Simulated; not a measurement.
## BiF3

Level of theory: DFT, PBEsol, scalar-relativistic, no spin polarisation; plane waves to 420 eV with PAW datasets, Γ-centred 10×10×10 mesh, 0.05 eV Gaussian smearing. The datasets are the program's generated set soft_2.

```
Bi F
1.0
     0.00000    2.84756    2.84756
     2.84756    0.00000    2.84756
     2.84756    2.84756    0.00000
Bi F
1 3
Direct
  0.00000 0.00000 0.00000
  0.50000 0.50000 0.50000
  0.25000 0.25000 0.25000
  0.75000 0.75000 0.75000
```

The start was a prototype's sites filled with these elements; the Crystallography Open Database holds the compound in this structure.

Cell and atoms are those of this level's equilibrium.

The cell has space group Fm-3m (read at 0.01 Å). In it the stress is 0.01, 0.01, 0.01, 0.00, 0.00, 0.00 GPa and the largest force component 0.000 eV/Å. Each change below starts from this cell, without further relaxation. Stress is in GPa, positive in compression, in the order xx, yy, zz, yz, xz, xy; energies are counted from the cell above.

Problem. One atom was moved along a Cartesian axis, and these forces appeared. Which atom, and about how far?
```
atom  Fx (eV/Å)     Fy     Fz
 Bi1      0.037  0.000  0.000
  F2      0.260  0.000  0.000
  F3     -0.462  0.000  0.000
  F4      0.165  0.000  0.000
```

Solution. Atom 3 (F) is moved by 0.08 Å along x; the energy changes by 18.5 meV per cell.

Problem. What stress follows from an engineering strain of -2 % in zz, atoms carried along?

Solution. 3.30, 3.30, 2.63, 0.00, 0.00, 0.00 GPa; the energy changes by 7.4 meV per cell. The gap on the mesh goes from 4.12 eV to 4.20 eV.
The stress across the strain changes more than along it (C12 over C11 with clamped atoms), which a stable cubic crystal can't show: the cell is unstable or the mesh too coarse.
The change of the stress over the strain gives a clamped-atom stiffness of about 131 GPa for this component, a secant value that lies under the elastic constant in tension and over it in compression, by several per cent for each per cent of strain.
In a harmonic crystal the energy would rise by V(½Cε² − σ₀ε), with σ₀ the stress of the unstrained cell, = 7.6 meV, which matches.

Semilocal functionals underestimate band gaps, commonly by a third or more. Scalar-relativistic only: spin–orbit splittings of the heavy atoms' levels are missing. The relaxed cell is 5 % smaller in volume than the cell of this structure in the Crystallography Open Database (12.09 Å³/atom, 2007).

Run times: 3 timed runs behind this (PBEsol single point; inputs of 4 atoms) took 2.9 to 10 s of wall time each, on 4 threads (processor not recorded). Launch command: `dft run input.yaml --threads 4 --pin off --max-ram 4096MiB --backend cpu --events-out ev --progress --plain --runs-dir out`. The program was a development build.
